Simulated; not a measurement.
An added O started as a split pair with an O atom in monoclinic HfO2, 97 atoms, charge 0 (first site at 0.464, 0.419, 0.580 in fractions of the cell)

All numbers come from an electronic-structure code (PAW, plane waves, no spin–orbit coupling) at the single k point (¼, ¼, ¼) without its symmetry partners. The atoms were relaxed with PBEsol in a fixed cell; other functionals are single points on those atoms unless said otherwise. The valence top and gap of the host come from its small cell on a dense mesh, with the band extrema sought between the mesh points, lined up by the mean potential, PBEsol gap 3.97 eV, HSE06 gap 5.67 eV, r²SCAN gap 4.58 eV.

Cell: a = 10.192 Å, b = 10.353 Å, c = 10.541 Å, α = 90.00°, β = 99.61°, γ = 90.00°.

Nearest atoms after relaxation, from the placed atom (for vacancies from the middle of the vacant sites): O at 1.48 Å, Hf at 2.18 Å, Hf at 2.26 Å, Hf at 2.48 Å, O at 2.48 Å, O at 2.58 Å, O at 2.62 Å, O at 2.63 Å.

Chemical potentials μ are those of reference phases of the elements at zero temperature by the same functional (the usual solids, diamond for C, grey Sn, and the molecules H2, N2, O2, F2, Cl2, Br2 and S8).

| functional | E(defect) − E(host) − Σ nμ + q·E_VBM (eV) | monopole (eV) | alignment (eV) | formation energy at E_F = VBM (eV) | moment (μB) | wall time, shared host |
| --- | --- | --- | --- | --- | --- | --- |
| PBEsol | 1.52 | 0.00 | 0.00 | 1.52 | 0 (no spin) | 16 s on NVIDIA GB200 (relaxation) |
| HSE06 | 1.96 | 0.00 | 0.00 | 1.96 | 0 (no spin) | 53 s on NVIDIA GB200 |
| r²SCAN | 1.76 | 0.00 | 0.00 | 1.76 | 0 (no spin) | 5.6 s on NVIDIA GB200 |

HSE06 one-electron levels near the gap (the ten most localised at most), from the host's valence top:

| level (eV) | spin | filling | atoms sharing it | element of the atom with most weight |
| --- | --- | --- | --- | --- |
| -0.15 | both | 2.00 | 19.9 | O |
| -0.09 | both | 2.00 | 22.8 | O |
| 0.02 | both | 2.00 | 11.1 | O |
| 5.93 | both | 0.00 | 60.3 | spread |
| 5.96 | both | 0.00 | 52.2 | spread |

r²SCAN one-electron levels near the gap (the ten most localised at most), from the host's valence top:

```csv
level (eV),spin,filling,atoms sharing it,element of the atom with most weight
-0.27,both,2.00,21.4,O
-0.13,both,2.00,21.1,O
-0.09,both,2.00,22.7,O
0.09,both,2.00,9.1,O
4.67,both,0.00,6.3,O
4.82,both,0.00,64.7,spread
```

All elements are taken at their own reference at once; growth conditions shift these energies, within the limits that competing phases set.

One k point and a cell of this size can leave errors of several tenths of an eV in such numbers.

The O–O distance of 1.48 Å is characteristic of a peroxide, so the added oxygen is best described as bonding to a lattice oxide ion to form O₂²⁻. This lets a neutral oxygen atom enter without oxidising hafnium, which has no valence electrons left to give. The antibonding π* orbitals are filled and the σ* orbital is empty, leaving a single O–O bond.

Formation from O₂ costs energy with all three functionals, from 1.52 eV in PBEsol to 1.96 eV in HSE06. This is plausible because the stronger bond of the molecule is exchanged for a weaker peroxide bond, while the lattice must also make room for the extra atom. The spread may partly reflect how each functional balances those two bonds.

The listed levels give no clear evidence of a deep gap state. The relatively compact, empty O-centred r²SCAN state at 4.67 eV may have peroxide σ* character, but it lies too close to the conduction edge to be assigned as a trap. Whether captured electrons would break the O–O bond remains open, since only the neutral state was computed.
